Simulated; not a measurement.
Computed with DFT PBE, scalar-relativistic, plane waves, PAW. All cells share a 420 eV cutoff and Γ-centred k meshes spaced at most about 0.3 Å⁻¹ (about 0.25 or finer for metals, 2π included). No spin polarisation.

All energies are static (0 K, no zero-point motion).

Problem. Order these relaxed structures of TiSi2N3 by energy, lowest first, with the energy over the lowest of them.
A.

```
CELL_PARAMETERS angstrom
-1.47757 1.47757 6.43390
1.47757 -1.47757 6.43390
1.47757 1.47757 -6.43390
ATOMIC_POSITIONS crystal
Ti 0.50000 0.50000 0.00000
Si 0.83329 0.83329 0.00000
Si 0.16671 0.16671 0.00000
N 0.00000 0.00000 0.00000
N 0.67432 0.67432 0.00000
N 0.32568 0.32568 0.00000
```

B.

```
CELL_PARAMETERS angstrom
5.48662 -1.45327 0.00000
5.48662 1.45327 0.00000
-0.78252 0.00000 3.73192
ATOMIC_POSITIONS crystal
Ti 0.51878 0.51878 0.46581
Si 0.15926 0.15926 0.12109
Si 0.82884 0.82884 0.69386
N 0.98255 0.98255 0.92075
N 0.31932 0.31932 0.43141
N 0.69190 0.69190 0.86710
```

C.

```
CELL_PARAMETERS angstrom
2.80982 0.00000 0.00000
-1.40491 2.43337 0.00000
0.00000 0.00000 7.70180
ATOMIC_POSITIONS crystal
Ti 0.00000 0.00000 0.50000
Si 0.66667 0.33333 0.83626
Si 0.33333 0.66667 0.16374
N 0.33333 0.66667 0.72215
N 0.66667 0.33333 0.27785
N 0.00000 0.00000 0.00000
```

Solution. B (0 meV/atom), C (192 meV/atom), A (506 meV/atom). Forms: B Cm; C P-3m1; A I4/mmm. Counting N atoms around Si and Ti (those within 1.25 times the shortest such distance or 1.15 times the sum of covalent radii; a plus sign parts nearer from farther groups): B has Ti 6, Si 4; C has Ti 6, Si 3+3; A has Ti 6, Si 6. Origin: A and C, invented; B, invented, then shaken at random and relaxed again. Shaken at random and relaxed again, A falls into B, 0.51 eV/atom lower, so it is a saddle point or a shallow minimum.

A magnetic state wasn't ruled out in cells without spin, among them Cm. Cells without such a test can be saddle points. Some candidate types were left out of the draw beforehand, so a known form may be missing.
